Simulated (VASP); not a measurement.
# CdI$_{2}$ (1T (CdI2) bulk): a LDA single-point calculation in VASP

INCAR

```
LWAVE = .FALSE.
NELM = 120
LCHARG = .TRUE.
IBRION = -1
NSW = 0
LASPH = .TRUE.
LREAL = .FALSE.
PREC = Accurate
ISMEAR = 0
ENCUT = 520
LELF = .TRUE.
GGA = CA
SIGMA = 0.01
EDIFF = 1E-7
NBANDS = 20
ISIF = 2
```

KPOINTS

```
KPOINTS created by Atomic Simulation Environment
0
Gamma
12 12 4
0 0 0
```

KPOINTS_OPT

```
special points
8
Reciprocal
0.0000000000 0.0000000000 0.0000000000 1
0.5000000000 0.0000000000 0.0000000000 1
0.3333333333 0.3333333333 0.0000000000 1
0.0000000000 0.0000000000 0.5000000000 1
0.5000000000 0.0000000000 0.5000000000 1
0.3333333333 0.3333333333 0.5000000000 1
0.0000000000 0.0833333333 -0.2500000000 1
0.5000000000 0.0000000000 0.4000000000 1
```

POSCAR

```
Cd I
 1.0000000000000000
     4.2470087314419436   -0.0000000000000000   -0.0000000000000000
    -2.1235043657209718    3.6780174515230462   -0.0000000000000000
    -0.0000000000000000   -0.0000000000000000    6.8950252109859944
 Cd  I
   1   2
Cartesian
  0.0000000000000000  0.0000000000000000 -0.0000000000000000
  0.0000000000000000  2.4520116343486968  1.7195742792296835
  2.1235043657209713  1.2260058171743484  5.1754509317563109
```

VASP ran with the recommended LDA PAW datasets (26 valence electrons in the cell).

Command

```
mpirun -np 1 vasp_std
```

OSZICAR

```
N       E                     dE             d eps       ncg     rms          rms(c)
DAV:   1     0.159287053536E+03    0.15929E+03   -0.11367E+04  2768   0.111E+03
DAV:   2     0.260403515418E+01   -0.15668E+03   -0.15104E+03  3240   0.248E+02
DAV:   3    -0.730333643514E+01   -0.99074E+01   -0.98697E+01  3240   0.620E+01
DAV:   4    -0.746628634354E+01   -0.16295E+00   -0.16292E+00  3660   0.775E+00
DAV:   5    -0.746785326862E+01   -0.15669E-02   -0.15669E-02  3356   0.762E-01    0.633E+00
DAV:   6    -0.717317082654E+01    0.29468E+00   -0.53070E-01  2908   0.768E+00    0.523E+00
DAV:   7    -0.714162002429E+01    0.31551E-01   -0.15781E-01  3112   0.250E+00    0.203E+00
DAV:   8    -0.713893485725E+01    0.26852E-02   -0.23027E-02  3060   0.162E+00    0.345E-01
DAV:   9    -0.713869074594E+01    0.24411E-03   -0.20074E-03  3160   0.479E-01    0.108E-01
DAV:  10    -0.713866711247E+01    0.23633E-04   -0.21068E-04  3112   0.122E-01    0.344E-02
DAV:  11    -0.713866964422E+01   -0.25317E-05   -0.21132E-05  3164   0.395E-02    0.160E-02
DAV:  12    -0.713866941012E+01    0.23410E-06   -0.18638E-06  3252   0.139E-02    0.100E-02
DAV:  13    -0.713866929264E+01    0.11748E-06   -0.12052E-06  3088   0.103E-02    0.227E-03
DAV:  14    -0.713866928046E+01    0.12188E-07   -0.11530E-07  1724   0.392E-03
   1 F= -.71386693E+01 E0= -.71386693E+01  d E =-.114120E-44
       N       E                     dE             ncg
DAV:   1     0.371999653610E+04   -0.37998E+04      320
DAV:   2     0.246189536219E+04   -0.12581E+04      368
DAV:   3     0.238636325288E+04   -0.75532E+02      380
DAV:   4     0.238512680283E+04   -0.12365E+01      440
DAV:   5     0.238511846564E+04   -0.83372E-02      356
DAV:   6     0.238511824646E+04   -0.21918E-03      444
DAV:   7     0.238511824152E+04   -0.49469E-05      360
DAV:   8     0.238511824139E+04   -0.12303E-06      320
DAV:   9     0.238511824139E+04   -0.38140E-08      240
```

From OUTCAR

```
k-points           NKPTS =     69   k-points in BZ     NKDIM =     69   number of bands    NBANDS=     20

   NELECT =      26.0000    total number of electrons

   dimension x,y,z NGX =    32 NGY =   32 NGZ =   54
   dimension x,y,z NGXF=    64 NGYF=   64 NGZF=  108

  energy-cutoff  :      520.00
  volume of cell :      107.70
      direct lattice vectors                 reciprocal lattice vectors
     4.247008731  0.000000000  0.000000000     0.235459841  0.135942802  0.000000000
    -2.123504366  3.678017452  0.000000000     0.000000000  0.271885605  0.000000000
     0.000000000  0.000000000  6.895025211     0.000000000  0.000000000  0.145032102

 k-points in reciprocal lattice and weights: KPOINTS created by Atomic Simulation Env
   0.00000000  0.00000000  0.00000000       0.002
   0.08333333 -0.00000000  0.00000000       0.010
   0.16666667 -0.00000000  0.00000000       0.010
   0.25000000 -0.00000000  0.00000000       0.010
   0.33333333  0.00000000  0.00000000       0.010
   0.41666667 -0.00000000  0.00000000       0.010
   0.50000000 -0.00000000  0.00000000       0.005
   0.08333333  0.08333333  0.00000000       0.010
   ...

 E-fermi :   1.9014

 k-point     1 :       0.0000    0.0000    0.0000
  band No.  band energies     occupation
      1     -10.3689      2.00000
      2      -9.6718      2.00000
      3      -5.7982      2.00000
      4      -5.7982      2.00000
      5      -5.6824      2.00000
      6      -5.5979      2.00000
      7      -5.5979      2.00000
      8      -2.0213      2.00000
      9       1.4902      2.00000
     10       1.4902      2.00000
     11       1.6393      2.00000
     12       1.6443      2.00000
     13       1.6443      2.00000
     14       4.0084      0.00000
     15       6.0683      0.00000
     16       7.9923      0.00000
     17       7.9923      0.00000
     18      10.0105      0.00000
     19      10.6059      0.00000
     20      10.9112      0.00000

 k-point     2 :       0.0833   -0.0000    0.0000
  band No.  band energies     occupation
      1     -10.3342      2.00000
      2      -9.6663      2.00000
      3      -5.7926      2.00000
      4      -5.7815      2.00000
      5      -5.6749      2.00000
      6      -5.5999      2.00000
      7      -5.5972      2.00000
      8      -1.9871      2.00000
      9       1.0490      2.00000
     10       1.3183      2.00000
     11       1.4239      2.00000
     12       1.6933      2.00000
     13       1.7241      2.00000
     14       4.3429      0.00000
     15       6.3598      0.00000
     16       7.6406      0.00000
     17       8.0898      0.00000
     18      10.1900      0.00000
     19      10.3233      0.00000
     20      10.4585      0.00000

 k-point     3 :       0.1667   -0.0000    0.0000
  band No.  band energies     occupation
      1     -10.2359      2.00000
      2      -9.6520      2.00000
      3      -5.7792      2.00000
      4      -5.7373      2.00000
      5      -5.6532      2.00000
      6      -5.6035      2.00000
      7      -5.5929      2.00000
      8      -1.8969      2.00000
      9       0.2978      2.00000
     10       0.9108      2.00000
     11       1.0342      2.00000
     12       1.6721      2.00000
     13       1.7669      2.00000
     14       4.8733      0.00000
     15       6.7268      0.00000
     16       7.4498      0.00000
     17       8.2880      0.00000
     18       9.3673      0.00000
     19       9.7995      0.00000
     20      10.7265      0.00000

 k-point     4 :       0.2500   -0.0000    0.0000
  band No.  band energies     occupation
      1     -10.0911      2.00000
      2      -9.6352      2.00000
      3      -5.7663      2.00000
      4      -5.6941      2.00000
      5      -5.6174      2.00000
      6      -5.5937      2.00000
      7      -5.5807      2.00000
      8      -1.8081      2.00000
      9      -0.3692      2.00000
     10       0.3245      2.00000
     11       0.7404      2.00000
     12       1.5926      2.00000
     13       1.7513      2.00000
     14       4.9460      0.00000
     15       6.6906      0.00000
     16       7.9569      0.00000
     17       8.3778      0.00000
     18       8.7896      0.00000
     19       9.6222      0.00000
     20      10.6394      0.00000

 k-point     5 :       0.3333    0.0000    0.0000
  band No.  band energies     occupation
      1      -9.9288      2.00000
      2      -9.6256      2.00000
      3      -5.7600      2.00000
      4      -5.6839      2.00000
      5      -5.6022      2.00000
      6      -5.5608      2.00000
      7      -5.5267      2.00000
      8      -1.8542      2.00000
      9      -0.7450      2.00000
     10      -0.1294      2.00000
     11       0.4911      2.00000
     12       1.4208      2.00000
     13       1.7108      2.00000
     14       4.6409      0.00000
     15       6.7103      0.00000
     16       7.8949      0.00000
     17       8.3090      0.00000
     18       8.8074      0.00000
     19      10.1222      0.00000
     20      10.7477      0.00000

 k-point     6 :       0.4167   -0.0000    0.0000
  band No.  band energies     occupation
      1      -9.7843      2.00000
      2      -9.6363      2.00000
      3      -5.7590      2.00000
      4      -5.6897      2.00000
      5      -5.5941      2.00000
      6      -5.5418      2.00000
      7      -5.4595      2.00000
      8      -2.0265      2.00000
      9      -0.9178      2.00000
     10      -0.2624      2.00000
     11       0.3254      2.00000
     12       1.1870      2.00000
     13       1.6747      2.00000
     14       4.3834      0.00000
     15       6.6391      0.00000
     16       7.6515      0.00000
     17       8.2084      0.00000
     18       9.0835      0.00000
     19      10.5249      0.00000
     20      11.1523      0.00000

 k-point     7 :       0.5000   -0.0000    0.0000
  band No.  band energies     occupation
      1      -9.6923      2.00000
      2      -9.6774      2.00000
      3      -5.7593      2.00000
      4      -5.6937      2.00000
      5      -5.5914      2.00000
      6      -5.5340      2.00000
      7      -5.4327      2.00000
      8      -2.1108      2.00000
      9      -0.9998      2.00000
     10      -0.2238      2.00000
     11       0.2675      2.00000
     12       1.0592      2.00000
     13       1.6608      2.00000
     14       4.2945      0.00000
     15       6.5969      0.00000
     16       7.5603      0.00000
     17       8.1664      0.00000
     18       9.2033      0.00000
     19      10.6920      0.00000
     20      11.2930      0.00000

 k-point     8 :       0.0833    0.0833    0.0000
  band No.  band energies     occupation
      1     -10.2677      2.00000
      2      -9.6564      2.00000
      3      -5.7833      2.00000
      4      -5.7500      2.00000
      5      -5.6612      2.00000
      6      -5.6024      2.00000
      7      -5.5949      2.00000
      8      -1.9245      2.00000
      9       0.5839      2.00000
     10       0.7916      2.00000
     11       1.4523      2.00000
     12       1.5488      2.00000
     13       1.7371      2.00000
     14       4.7640      0.00000
     15       6.8163      0.00000
     16       7.2534      0.00000
     17       8.2415      0.00000
     18       9.6400      0.00000
     19       9.8772      0.00000
     20      10.7252      0.00000

 k-point     9 :       0.1667    0.0833    0.0000
  band No.  band energies     occupation
      1     -10.1460      2.00000
      2      -9.6406      2.00000
      3      -5.7699      2.00000
      4      -5.7013      2.00000
      5      -5.6367      2.00000
      6      -5.6007      2.00000
      7      -5.5862      2.00000
      8      -1.8307      2.00000
      9      -0.0688      2.00000
     10       0.3140      2.00000
     11       1.0848      2.00000
     12       1.4933      2.00000
     13       1.7227      2.00000
     14       5.0456      0.00000
     15       6.9194      0.00000
     16       7.5812      0.00000
     17       8.3394      0.00000
     18       9.0293      0.00000
     19       9.3903      0.00000
     20      10.8198      0.00000

 k-point    10 :       0.2500    0.0833    0.0000
  band No.  band energies     occupation
      1      -9.9923      2.00000
      2      -9.6265      2.00000
      3      -5.7586      2.00000
      4      -5.6765      2.00000
      5      -5.6092      2.00000
      6      -5.5746      2.00000
      7      -5.5596      2.00000
      8      -1.8032      2.00000
      9      -0.5714      2.00000
     10      -0.0689      2.00000
     11       0.6610      2.00000
     12       1.4049      2.00000
     13       1.6450      2.00000
     14       4.8610      0.00000
     15       6.9679      0.00000
     16       7.9909      0.00000
     17       8.3349      0.00000
     18       8.6855      0.00000
     19       9.5354      0.00000
     20      10.8287      0.00000

 ...

  Total       -1.2700374     -1.2700374     -1.2746553      0.0000000     -0.0000000     -0.0000000
  in kB      -18.8927114    -18.8927114    -18.9614065      0.0000000     -0.0000000     -0.0000000
  external PRESSURE =     -18.9156098 kB  Pullay stress =       0.0000000 kB

 POSITION                                       TOTAL-FORCE (eV/Angst)
 -----------------------------------------------------------------------------------
      0.00000      0.00000      0.00000         0.000000      0.000000      0.000000
      0.00000      2.45201      1.71957        -0.000000     -0.000000     -0.244390
      2.12350      1.22601      5.17545        -0.000000      0.000000      0.244390
 -----------------------------------------------------------------------------------
    total drift:                               -0.000000      0.000000     -0.000000

  FREE ENERGIE OF THE ION-ELECTRON SYSTEM (eV)
  ---------------------------------------------------
  free  energy   TOTEN  =        -7.1386692805 eV

  energy  without entropy=       -7.1386692805  energy(sigma->0) =       -7.13866928
```

- gap between bands v and c: 2.18 eV
- least direct gap: 2.36 eV
- pressure: -1.9 GPa
- largest force: 0.24 eV/Å

Band v is the last that the valence electrons fill when counted band by band, and c is the next.

The run took about 2.3 min on one core of a shared host (Intel Xeon Platinum 8488C) and held 0.36 GiB at most.
